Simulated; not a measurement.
# Computed properties of Al4SbP3 (ordering on zincblende)

All numbers come from a plane-wave code. (Calculated; non-magnetic; the phase may be known or hypothetical.)

Structure: Al4SbP3 as one 8-atom ordering (Pmm2) on the zincblende lattice, at its r2SCAN minimum. Space group Pmm2 (No. 25), orthorhombic; conventional cell a = 3.992 Å, b = 8.000 Å, c = 5.635 Å, 22.49 Å³ an atom. P is surrounded by 4 Al at 2.40 Å; Al is surrounded by 3 P at 2.36–2.40 Å and 1 Sb at 2.62 Å; P is surrounded by 4 Al at 2.36–2.40 Å; Al is surrounded by 4 P at 2.40 Å; Sb is surrounded by 4 Al at 2.59–2.62 Å; Al is surrounded by 2 P at 2.40 Å and 2 Sb at 2.59 Å.

Relaxed lattice by functional, symmetry kept:
```json
{"functional": "PBE", "k mesh": "6×4×4", "a (Å)": "4.015", "b (Å)": "8.045", "c (Å)": "5.667", "volume (Å³/atom)": "22.88"}
{"functional": "r2SCAN", "k mesh": "6×4×4", "a (Å)": "3.992", "b (Å)": "8.000", "c (Å)": "5.635", "volume (Å³/atom)": "22.49"}
```

On this one geometry the levels give:

| level | k mesh | gap (eV) | kind | edges | least direct gap (eV) | rough cost |
| --- | --- | --- | --- | --- | --- | --- |
| PBE | 6×4×4 | 0.53 | indirect | Y → X | 0.64 | 21 core-seconds |
| PBE+SOC | 6×4×4 | 0.53 | indirect | Y → X | 0.61 | 60 core-seconds |
| r2SCAN | 6×4×4 | 0.80 | indirect | Y → X | 0.92 | 21 core-seconds |
| HSE06 | 4×2×4 | 1.10 | indirect | Y → X | 1.23 | 2.8 core-minutes |
| PBE0 | 4×2×4 | 1.76 | indirect | Y → X | 1.90 | 2.7 core-minutes |

PBE, PBE+SOC: smearing of 0.02 eV; the others have fixed occupations.
Wave cutoffs: 420 eV, 500 eV (r2SCAN).
Costs come from shared machines and give only the order; PBE's includes the band path. The runs had 4 threads of Intel(R) Xeon(R) 6975P-C (Granite Rapids) (shared host).

The HSE06 gap is indirect, 1.10 eV (Y to X), below the direct gap of 1.23 eV at Γ. Spin-orbit coupling changes the PBE gap by 0.00 eV, to 0.53 eV.

r2SCAN covers 47 % of the step from PBE to HSE06, while HSE06 needs about 8 times r2SCAN's cost (on a coarser mesh). For gaps to 0.1 eV, spin-orbit coupling (up to 0.03 eV here) can be left out. Among these functionals the gap stays indirect.

r2SCAN (ground state on 6×4×4): ε∞: 8.16, 8.19 and 8.20 along x, y and z. Born charges, averaged over directions: P -2.41 to -2.33, Al +1.99 to +2.36, Sb -1.64 e.

Only the levels marked +SOC include spin-orbit coupling.

The meshes of the hybrids are coarse, so their gaps aren't converged to the digits shown.
